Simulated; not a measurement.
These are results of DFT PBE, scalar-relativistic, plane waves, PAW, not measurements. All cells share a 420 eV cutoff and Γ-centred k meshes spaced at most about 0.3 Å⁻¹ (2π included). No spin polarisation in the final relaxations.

These are static total energies at zero pressure. All come from trial cells, and lower structures may exist.

Question: Order these relaxed structures of ZrTi₂O₆ by energy, lowest first, with the energy over the lowest of them.
A.

```
CELL_PARAMETERS angstrom
-1.74367 1.74367 7.40603
1.74367 -1.74367 7.40603
1.74367 1.74367 -7.40603
ATOMIC_POSITIONS crystal
Zr 0.00000 0.00000 0.00000
Ti 0.66890 0.66890 0.00000
Ti 0.33110 0.33110 0.00000
O 0.25000 0.75000 0.50000
O 0.91229 0.41229 0.50000
O 0.58771 0.08771 0.50000
O 0.41229 0.91229 0.50000
O 0.08771 0.58771 0.50000
O 0.75000 0.25000 0.50000
```

B.

```
CELL_PARAMETERS angstrom
3.51990 0.00000 0.00000
-1.75995 3.04832 0.00000
0.00000 0.00000 8.39471
ATOMIC_POSITIONS crystal
Zr 0.00000 0.00000 0.00000
Ti 0.66667 0.33333 0.34427
Ti 0.33333 0.66667 0.65573
O 0.33333 0.66667 0.42039
O 0.00000 0.00000 0.73248
O 0.66667 0.33333 0.09307
O 0.66667 0.33333 0.57961
O 0.33333 0.66667 0.90693
O 0.00000 0.00000 0.26752
```

Answer: B (0 meV/atom), A (19 meV/atom). Forms: B Zr and Ti ordered on fluorite sites, P-3m1; A Zr and Ti ordered on fluorite sites, I4/mmm. Counting O atoms around Ti and Zr (those within 1.25 times the shortest such distance or 1.15 times the sum of covalent radii): B has Zr 8, Ti 8; A has Zr 8, Ti 8.

Cells relaxed within their symmetry can be saddle points. Some types were kept out of the candidates beforehand, so the set may lack a known form.

Time and hardware: of two of the runs behind this (PBE cell relaxation; inputs of 9 atoms), the shorter took 66 s of wall time and the longer 2.7 min, on one thread of Arm Neoverse V1. Launch command: `dft run input.yaml --threads 1 --pin off --max-ram 2560MiB --backend cpu --events-out ev --progress --plain --runs-dir out`. The hosts were shared with other jobs. The program was a development build.
